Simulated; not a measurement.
CsCl (h-MgO type), relaxed with r2SCAN: 5 runs, each a construction of maximally localised Wannier functions. It is hexagonal, P6_3/mmc (No. 194); conventional cell a = 5.939 Å, c = 6.954 Å, 53.10 Å³ an atom. Around Cs lie 5 Cl at 3.43–3.48 Å; around Cl lie 5 Cs at 3.43–3.48 Å. Note: simulated data, non-magnetic, for a generated structure that need not be the stable one.

```
CELL_PARAMETERS angstrom
5.93861 0.00000 0.00000
-2.96930 5.14298 0.00000
0.00000 0.00000 6.95421
ATOMIC_POSITIONS crystal
Cs 0.33333 0.66667 0.25000
Cs 0.66667 0.33333 0.75000
Cl 0.66667 0.33333 0.25000
Cl 0.33333 0.66667 0.75000
```

Windows count from the top of the filled bands; a dash means that no such window was set (without an outer window there is no disentanglement).

```csv
functional,SCF mesh,trial orbitals,functions,mesh,window (eV),frozen (eV),Ω total (Å²),Ω invariant (Å²),largest spread (Å²),least projectability,"interpolation miss of the model's filled bands (eV, to the nearest computed level)"
PBE,6×6×4,"Cl s, Cl p",8,6×6×4,–,–,10.90,9.57,1.42,0.96,0.001
PBE,6×6×4,"Cl s, Cl p",8,3×3×2,–,–,10.03,8.64,1.27,0.97,0.018
PBE,6×6×4,Cl p,6,6×6×4,–,–,10.61,10.60,1.79,0.97,0.001
r2SCAN,6×6×4,"Cl s, Cl p",8,6×6×4,–,–,10.66,9.30,1.39,0.97,0.001
r2SCAN,6×6×4,Cl p,6,6×6×4,–,–,10.37,10.36,1.75,0.98,0.001
```

For Cl s, Cl p with PBE the spread goes 10.03 Å² (3×3×2), 10.90 Å² (6×6×4): finite differences on a coarse mesh understate it.

The runs are scalar-relativistic, without spin-orbit coupling.

Run times: 5 timed runs behind this (inputs of 4 atoms) took 16 to 37 s of wall time each (median 24 s), on 4 threads of Intel Xeon at 2.5 GHz (Skylake/Cascade Lake). Launch command: `dft run input.yaml --threads 4 --pin off --max-ram 3686MiB --backend cpu --events-out ev --progress --plain --runs-dir out`. The hosts were shared, and the program was a development build.
